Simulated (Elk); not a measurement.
A metal with nuclear charge 38.59 (Sr–Y)

In a virtual crystal each site holds one averaged atom with a fractional nuclear charge, a model of a random alloy or of doping without local disorder.

Elk 11.2.3 (with local patches), all-electron APW+lo, PBE, scalar-relativistic bands, R·Kmax = 7.5, lmax = 8, energies extrapolated to zero smearing, Fermi–Dirac smearing of 0.054 eV, spheres of 2.60 bohr, meshes bcc 12×12×12, fcc 12×12×12, hcp 11×11×6; all structures at 44.10 Å³/atom, hcp at c/a = 1.62. For eight real non-magnetic metals such differences agreed with a second LAPW code within 2 meV/atom on the same meshes, but the meshes themselves leave up to 10 meV/atom. N(EF) comes from the interpolated density of states. The volume was set, not relaxed.

```tsv
structure	E − E(bcc, no spin) (meV/atom)	N(EF), interpolated DOS (states/eV/atom)
bcc	0.0	?
fcc	-9.6	2.25
hcp	-29.9	2.29
```

Task: Give the missing entry: row "bcc", column "N(EF), interpolated DOS (states/eV/atom)".

Result: 2.15.

Timing: 3 timed runs behind this took 16 to 43 s of wall time each, on one thread of Arm Neoverse N1. Launch command: `OMP_NUM_THREADS=1 elk`. The hosts were shared, so the times are rough.
